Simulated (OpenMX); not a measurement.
# MnSi (F-43m) in OpenMX: notebook

Runs on MnSi. Level: PBE. Tasks: single point.

Program: OpenMX 3.8.5. These are calculated values, not measurements. Logs are shortened: lines on timing, memory, paths and dates and some standing lists are left out, and cuts for length are marked.

## 1. The crystal as given

It takes space group F-43m (No. 216, cubic). The conventional cell has a = 5.054 Å, b = 5.054 Å, c = 5.054 Å, α = 90.00°, β = 90.00°, γ = 90.00°. Mn (site symmetry -43m) has 4 Si at 2.19 Å as nearest neighbours. Si (site symmetry -43m) is surrounded by 4 Mn at 2.19 Å.

The cell was built by a generator and needn't be a form met in nature.

## 2. Single point, PBE

MnSi.dat

```
System.CurrrentDirectory             ./
System.Name                          MnSi
DATA.PATH                            ./DFT_DATA13
level.of.stdout                      1
level.of.fileout                     0
Species.Number                       2
<Definition.of.Atomic.Species
  Mn  Mn6.0-s3p2d2           Mn_PBE13
  Si  Si7.0-s2p2d1           Si_PBE13
Definition.of.Atomic.Species>

Atoms.Number                         2
Atoms.SpeciesAndCoordinates.Unit     FRAC
<Atoms.SpeciesAndCoordinates
    1  Mn    0.0000000000    0.0000000000    0.0000000000   7.500  7.500
    2  Si    0.2500000000    0.2500000000    0.2500000000   2.000  2.000
Atoms.SpeciesAndCoordinates>

Atoms.UnitVectors.Unit               Ang
<Atoms.UnitVectors
     0.0000000000    2.5272246000    2.5272246000
     2.5272246000    0.0000000000    2.5272246000
     2.5272246000    2.5272246000    0.0000000000
Atoms.UnitVectors>

scf.XcType                           GGA-PBE
scf.SpinPolarization                 off
scf.ElectronicTemperature            580.226
scf.energycutoff                     400.0
scf.maxIter                          100
scf.EigenvalueSolver                 band
scf.Kgrid                            5 5 5
scf.Mixing.Type                      rmm-diisk
scf.Init.Mixing.Weight               0.05
scf.Min.Mixing.Weight                0.001
scf.Max.Mixing.Weight                0.3
scf.Mixing.History                   25
scf.Mixing.StartPulay                8
scf.criterion                        1.0e-8
scf.stress.tensor                    on
MD.Type                              nomd
```

Potentials or basis: OpenMX 2013 PBE set, Mn6.0-s3p2d2, Si7.0-s2p2d1, grid cutoff 400 Ry.

Started as:

```sh
$ openmx MnSi.dat -nt 1 > MnSi.std
```

MnSi.out:

```text
Required cutoff energy (Ryd) for 3D-grids = 400.0000
      Used cutoff energy (Ryd) for 3D-grids = 397.5683, 397.5683, 397.5683
  Num. of grids of a-, b-, and c-axes = 35, 35, 35

  Num.Grid1.    35
  Num.Grid2.    35
  Num.Grid3.    35

  Cell_Volume =    217.850230609630 (Bohr^3)
  GridVol     =      0.005081054941 (Bohr^3)
  Cell vectors (bohr) of the grid cell (gtv)
    gtv_a =  0.000000000000,  0.136450343017,  0.136450343017
    gtv_b =  0.136450343017,  0.000000000000,  0.136450343017
    gtv_c =  0.136450343017,  0.136450343017,  0.000000000000
    |gtv_a| =  0.192969925685
    |gtv_b| =  0.192969925685
    |gtv_c| =  0.192969925685

***********************************************************

***********************************************************
                  SCF history at MD= 1
***********************************************************

   SCF=   1  NormRD=  1.000000000000  Uele= -21.507441681099
   SCF=   2  NormRD=  1.607444925933  Uele= -21.145622437652
   SCF=   3  NormRD=  1.464919292208  Uele= -21.095182368534
   SCF=   4  NormRD=  0.890165611184  Uele= -20.836033803552
   SCF=   5  NormRD=  0.770068073389  Uele= -20.705854922042
   SCF=   6  NormRD=  0.519871394404  Uele= -20.758966188802
   SCF=   7  NormRD=  0.346104383864  Uele= -20.799148686590
   SCF=   8  NormRD=  0.241695651259  Uele= -20.810330164458
   SCF=   9  NormRD=  0.227838350343  Uele= -20.910868584060
   SCF=  10  NormRD=  0.027144554638  Uele= -20.848372308135
   SCF=  11  NormRD=  0.002441406762  Uele= -20.839288504571
   SCF=  12  NormRD=  0.000545163971  Uele= -20.838904755317
   SCF=  13  NormRD=  0.000036932318  Uele= -20.838817384894
   SCF=  14  NormRD=  0.000032286264  Uele= -20.838810657435
   SCF=  15  NormRD=  0.000001135375  Uele= -20.838821150666
   SCF=  16  NormRD=  0.000000388207  Uele= -20.838821238539
   SCF=  17  NormRD=  0.000000099356  Uele= -20.838821177898
   SCF=  18  NormRD=  0.000000050713  Uele= -20.838821170544

***********************************************************
        Total energy (Hartree) at MD = 1
***********************************************************

  Uele.        -20.838821170544

  Ukin.         56.783387050065
  UH0.        -929.928443632695
  UH1.           0.022397581000
  Una.         -56.517628165565
  Unl.          -4.770121426627
  Uxc0.         -7.093529262897
  Uxc1.         -7.093529262897
  Ucore.       839.601905805560
  Uhub.          0.000000000000
  Ucs.           0.000000000000
  Uzs.           0.000000000000
  Uzo.           0.000000000000
  Uef.           0.000000000000
  UvdW           0.000000000000
  Utot.       -108.995561314056

  Note:
[... 19 lines left out ...]
  (see also PRB 72, 045121(2005) for the energy contributions)

  Chemical potential (Hartree)      -0.191972460360

***********************************************************
           Eigenvalues (Hartree) of SCF KS-eq.
***********************************************************

   Chemical Potential (Hatree) =  -0.19197246036038
   Number of States            =  19.00000000000000
   Eigenvalues
              Up-spin           Down-spin

   kloop=0
   k1=  -0.40000 k2=  -0.40000 k3=  -0.40000

    1   -3.06971629208919  -3.06971629208919
    2   -1.92685171943500  -1.92685171943500
    3   -1.92579111635904  -1.92579111635904
    4   -1.92579104947090  -1.92579104947090
    5   -0.46938536955730  -0.46938536955730
    6   -0.31954776077666  -0.31954776077666
[... 8 lines left out ...]
   15    0.16795258326803   0.16795258326803
   16    0.16883900381729   0.16883900381729
   [... 16 higher levels ...]

   kloop=1
   k1=  -0.40000 k2=  -0.40000 k3=  -0.20000

    1   -3.06972277278639  -3.06972277278639
    2   -1.92669156928071  -1.92669156928071
    3   -1.92590319529457  -1.92590319529457
    4   -1.92589644234189  -1.92589644234189
    5   -0.47107838806101  -0.47107838806101
    6   -0.30447696992685  -0.30447696992685
[... 8 lines left out ...]
   15    0.19217646773017   0.19217646773017
   16    0.25268498823367   0.25268498823367
   [... 16 higher levels ...]

   [... 60 further k-points ...]

   kloop=62
   k1=   0.00000 k2=  -0.00000 k3=   0.00000

    1   -3.06958750766352  -3.06958750766352
    2   -1.92599510711520  -1.92599510711520
    3   -1.92570749827946  -1.92570749827946
    4   -1.92570743300524  -1.92570743300524
    5   -0.54636361174994  -0.54636361174994
    6   -0.26305454870964  -0.26305454870964
[... 8 lines left out ...]
   15    0.13126840985621   0.13126840985621
   16    0.13144228740385   0.13144228740385
   [... 16 higher levels ...]

***********************************************************
                   Mulliken populations
***********************************************************

  Total spin moment (muB)   0.000000000

                    Up spin      Down spin     Sum           Diff
      1   Mn      7.610955015  7.610955015  15.221910030   0.000000000
      2   Si      1.889044985  1.889044985   3.778089970   0.000000000

 Sum of MulP: up   =     9.50000 down          =     9.50000
              total=    19.00000 ideal(neutral)=    19.00000

  Decomposed Mulliken populations

    1   Mn          Up spin      Down spin     Sum           Diff
            multiple
  s           0    1.000310956  1.000310956   2.000621912   0.000000000
   sum over m      1.000310956  1.000310956   2.000621912   0.000000000
  s           1    0.259188532  0.259188532   0.518377064   0.000000000
   sum over m      0.259188532  0.259188532   0.518377064   0.000000000
  s           2   -0.002824123 -0.002824123  -0.005648247   0.000000000
   sum over m     -0.002824123 -0.002824123  -0.005648247   0.000000000
   sum over m+mul  1.256675365  1.256675365   2.513350730   0.000000000
  px          0    1.000515046  1.000515046   2.001030092   0.000000000
  py          0    1.000515043  1.000515043   2.001030086   0.000000000
  pz          0    1.000515043  1.000515043   2.001030086   0.000000000
   sum over m      3.001545132  3.001545132   6.003090265   0.000000000
  px          1    0.090535537  0.090535537   0.181071073   0.000000000
  py          1    0.090535328  0.090535328   0.181070656   0.000000000
  pz          1    0.090535291  0.090535291   0.181070583   0.000000000
   sum over m      0.271606156  0.271606156   0.543212312   0.000000000
   sum over m+mul  3.273151288  3.273151288   6.546302577   0.000000000
  d3z^2-r^2   0    0.565115529  0.565115529   1.130231058   0.000000000
  dx^2-y^2    0    0.565115237  0.565115237   1.130230474   0.000000000
  dxy         0    0.615577627  0.615577627   1.231155253   0.000000000
  dxz         0    0.615577365  0.615577365   1.231154730   0.000000000
  dyz         0    0.615577745  0.615577745   1.231155490   0.000000000
   sum over m      2.976963503  2.976963503   5.953927005   0.000000000
  d3z^2-r^2   1    0.022253585  0.022253585   0.044507170   0.000000000
  dx^2-y^2    1    0.022253646  0.022253646   0.044507292   0.000000000
  dxy         1    0.019885846  0.019885846   0.039771691   0.000000000
  dxz         1    0.019885859  0.019885859   0.039771718   0.000000000
  dyz         1    0.019885923  0.019885923   0.039771847   0.000000000
   sum over m      0.104164859  0.104164859   0.208329719   0.000000000
   sum over m+mul  3.081128362  3.081128362   6.162256724   0.000000000

    2   Si          Up spin      Down spin     Sum           Diff
            multiple
  s           0    0.600729173  0.600729173   1.201458347   0.000000000
   sum over m      0.600729173  0.600729173   1.201458347   0.000000000
  s           1    0.032389363  0.032389363   0.064778725   0.000000000
   sum over m      0.032389363  0.032389363   0.064778725   0.000000000
   sum over m+mul  0.633118536  0.633118536   1.266237072   0.000000000
  px          0    0.352502235  0.352502235   0.705004470   0.000000000
  py          0    0.352501997  0.352501997   0.705003994   0.000000000
  pz          0    0.352502058  0.352502058   0.705004115   0.000000000
   sum over m      1.057506290  1.057506290   2.115012579   0.000000000
  px          1    0.020490610  0.020490610   0.040981220   0.000000000
  py          1    0.020490671  0.020490671   0.040981342   0.000000000
  pz          1    0.020490703  0.020490703   0.040981407   0.000000000
   sum over m      0.061471984  0.061471984   0.122943968   0.000000000
   sum over m+mul  1.118978274  1.118978274   2.237956547   0.000000000
  d3z^2-r^2   0    0.033258448  0.033258448   0.066516896   0.000000000
  dx^2-y^2    0    0.033258557  0.033258557   0.066517115   0.000000000
  dxy         0    0.023477068  0.023477068   0.046954135   0.000000000
  dxz         0    0.023477037  0.023477037   0.046954074   0.000000000
  dyz         0    0.023477065  0.023477065   0.046954131   0.000000000
   sum over m      0.136948175  0.136948175   0.273896350   0.000000000
   sum over m+mul  0.136948175  0.136948175   0.273896350   0.000000000

***********************************************************
       xyz-coordinates (Ang) and forces (Hartree/Bohr)
***********************************************************

<coordinates.forces
  2
    1    Mn     0.00000   0.00000   0.00000  -0.000495176433 -0.000495354642 -0.000495238430
    2    Si     1.26361   1.26361   1.26361   0.000493675641  0.000493853953  0.000493737652
coordinates.forces>

***********************************************************
       Fractional coordinates of the final structure
***********************************************************

     1     Mn     0.00000000000000   0.00000000000000   0.00000000000000
     2     Si     0.25000000000000   0.25000000000000   0.25000000000000
```

It took 46 s on 1 thread of Arm Neoverse V1, shared host; peak memory 0.51 GiB.

The run converged, but a check on its numbers failed (symmetry, net force, bounds or a known fault of this set-up), so they aren't taken as properties of the crystal.

Caveat: the k mesh is coarse (spacing up to 0.43 Å⁻¹), so the values aren't converged; the basis of atomic orbitals isn't converged, which shifts pressures, moduli and gaps.

## 3. Single point, PBE, collinear spin, ferromagnetic start

MnSi.dat, as its differences from that of step 2:

```diff
@@ -14,3 +14,3 @@
 <Atoms.SpeciesAndCoordinates
-    1  Mn    0.0000000000    0.0000000000    0.0000000000   7.500  7.500
+    1  Mn    0.0000000000    0.0000000000    0.0000000000   9.500  5.500
     2  Si    0.2500000000    0.2500000000    0.2500000000   2.000  2.000
@@ -26,6 +26,6 @@
 scf.XcType                           GGA-PBE
-scf.SpinPolarization                 off
+scf.SpinPolarization                 on
 scf.ElectronicTemperature            580.226
 scf.energycutoff                     400.0
-scf.maxIter                          100
+scf.maxIter                          160
 scf.EigenvalueSolver                 band
@@ -33,7 +33,7 @@
 scf.Mixing.Type                      rmm-diisk
-scf.Init.Mixing.Weight               0.05
+scf.Init.Mixing.Weight               0.01
 scf.Min.Mixing.Weight                0.001
-scf.Max.Mixing.Weight                0.3
-scf.Mixing.History                   25
-scf.Mixing.StartPulay                8
+scf.Max.Mixing.Weight                0.2
+scf.Mixing.History                   40
+scf.Mixing.StartPulay                15
 scf.criterion                        1.0e-8
```

Potentials or basis: OpenMX 2013 PBE set, Mn6.0-s3p2d2, Si7.0-s2p2d1, grid cutoff 400 Ry.

Started as:

```sh
$ openmx MnSi.dat -nt 1 > MnSi.std
```

It took 85 s on 1 thread of Arm Neoverse V1, shared host; peak memory 0.58 GiB.

The run converged. Its results:

```yaml
Free_energy: -2966.3318 eV
Pressure: 20.6 GPa
Band_gap_on_the_k_mesh: none (metal or under the smearing width)
Net_moment: 2.06 μB per cell
Site_moments: Mn +2.35; Si -0.29 μB
```

Levels at points of the mesh, in eV from the Fermi level:
Spin up:
| k point | band 8 | band 9 | band 10 | band 11 | band 12 | band 13 |
| --- | --- | --- | --- | --- | --- | --- |
| (0.00, 0.00, 0.00) | -2.94 | -1.79 | -1.79 | 7.02 | 7.02 | 7.02 |
Spin down:
```csv
k point,band 4,band 5,band 6,band 7,band 8,band 9,band 10,band 11,band 12,band 13
"(0.00, 0.00, 0.00)",-46.37,-10.04,-1.81,-1.79,-1.79,0.54,0.54,7.47,7.47,7.47
```

Caveat: the k mesh is coarse (spacing up to 0.43 Å⁻¹), so the values aren't converged; the basis of atomic orbitals isn't converged, which shifts pressures, moduli and gaps.

## 4. Single point, PBE, non-collinear spin, ferromagnetic start

MnSi.dat, as its differences from that of step 3:

```diff
@@ -14,4 +14,4 @@
 <Atoms.SpeciesAndCoordinates
-    1  Mn    0.0000000000    0.0000000000    0.0000000000   9.500  5.500
-    2  Si    0.2500000000    0.2500000000    0.2500000000   2.000  2.000
+    1  Mn    0.0000000000    0.0000000000    0.0000000000   9.500  5.500     0.00    0.00    0.00    0.00  0  off
+    2  Si    0.2500000000    0.2500000000    0.2500000000   2.000  2.000     0.00    0.00    0.00    0.00  0  off
 Atoms.SpeciesAndCoordinates>
@@ -26,3 +26,3 @@
 scf.XcType                           GGA-PBE
-scf.SpinPolarization                 on
+scf.SpinPolarization                 nc
 scf.ElectronicTemperature            580.226
@@ -38,4 +38,3 @@
 scf.Mixing.StartPulay                15
-scf.criterion                        1.0e-8
-scf.stress.tensor                    on
+scf.criterion                        1.0e-7
 MD.Type                              nomd
```

Started as:

```sh
$ openmx MnSi.dat -nt 1 > MnSi.std
```

Run time: 2.7 min. Hardware: 1 thread of Arm Neoverse V1, shared host; peak memory 0.71 GiB.

The run converged. Its results:

```
Free energy            : -2966.3260 eV
Band gap on the k mesh : none (metal or under the smearing width)
Net moment             : 2.06 μB per cell
```

Levels at points of the mesh, in eV from the Fermi level:
| k point | band 15 | band 16 | band 17 | band 18 | band 19 | band 20 | band 21 | band 22 | band 23 | band 24 |
| --- | --- | --- | --- | --- | --- | --- | --- | --- | --- | --- |
| (0.00, 0.00, 0.00) | -1.79 | -1.79 | -1.78 | -1.78 | 0.54 | 0.54 | 6.99 | 6.99 | 7.00 | 7.48 |

Moments on the atoms (μB; x, y, z):
```
Mn   0.00  0.00  2.33
Si   0.00  0.00 -0.27
```

Caveat: the k mesh is coarse (spacing up to 0.43 Å⁻¹), so the values aren't converged; the basis of atomic orbitals isn't converged, which shifts pressures, moduli and gaps.
